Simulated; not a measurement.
LuAlN2 as one 4-atom ordering (P4/mmm) on the rocksalt lattice, relaxed with r2SCAN: 4 runs in a plane-wave code, each a calculation of independent-particle optics. The symmetry is P4/mmm (No. 123, tetragonal); a = 3.171 Å, c = 4.478 Å in the conventional setting, 11.26 Å³ an atom. Al is surrounded by 6 N at 2.24 Å; N is surrounded by 2 Al at 2.24 Å and 4 Lu at 2.24 Å; Lu is surrounded by 6 N at 2.24 Å; N is surrounded by 2 Lu at 2.24 Å and 4 Al at 2.24 Å. Simulation only: spin-unpolarised, and no claim that this is the phase found in nature.

```
CELL_PARAMETERS angstrom
3.17091 0.00000 0.00000
0.00000 3.17091 0.00000
0.00000 0.00000 4.47829
ATOMIC_POSITIONS crystal
Al 0.00000 0.00000 0.00000
N 0.00000 0.00000 0.50000
Lu 0.50000 0.50000 0.50000
N 0.50000 0.50000 0.00000
```

On meshes this coarse, single peaks can be features of the mesh. No local fields, no excitons; the zone sum runs over the cells of the mesh, and ε∞ includes the bands left out of the spectrum. Up to four peaks are listed, those above 15 % of the tallest and inside the complete range; the four can differ from row to row. Rows marked drawn have settings drawn at random (some not listed).

```csv
functional,k mesh,broadening (eV),scissors (eV),range (eV),settings,direct gap on the mesh before scissors (eV),ε∞ xx,ε∞ yy,ε∞ zz,complete up to (eV),tallest peaks of mean ε₂ (eV)
PBE,6×6×4,0.1,0.00,0–12,chosen,0.54,11.74,11.74,8.98,12.0,5.70 6.55 7.45 10.05
r2SCAN,6×6×4,0.1,0.00,0–12,chosen,0.95,8.66,8.66,7.40,12.0,6.35 7.20 7.80 8.15
PBEsol,6×6×4,0.25,2.50,2–10,drawn,0.41,7.50,7.50,6.49,10.0,3.75 8.15
```

Question: Estimate from these rows what the further settings give.
```csv
functional,k mesh,broadening (eV),scissors (eV),range (eV),settings
PBE,6×6×4,0.1,1.25 (to HSE06),0–12,chosen
```

Answer:

| functional | k mesh | broadening (eV) | scissors (eV) | range (eV) | settings | direct gap on the mesh before scissors (eV) | ε∞ xx | ε∞ yy | ε∞ zz | complete up to (eV) | tallest peaks of mean ε₂ (eV) |
| --- | --- | --- | --- | --- | --- | --- | --- | --- | --- | --- | --- |
| PBE | 6×6×4 | 0.1 | 1.25 (to HSE06) | 0–12 | chosen | 0.54 | 8.55 | 8.55 | 7.32 | 12.0 | 6.95 7.80 8.70 11.30 |

Spin-orbit coupling is left out.

Cost: 4 timed runs behind this (inputs of 4 atoms) took 11 to 62 s of wall time each, on 4 threads of Arm Neoverse V1. Launch command: `dft run input.yaml --threads 4 --pin off --max-ram 3686MiB --backend cpu --events-out ev --progress --plain --runs-dir out`. The hosts were shared with other jobs. The program was a development build.
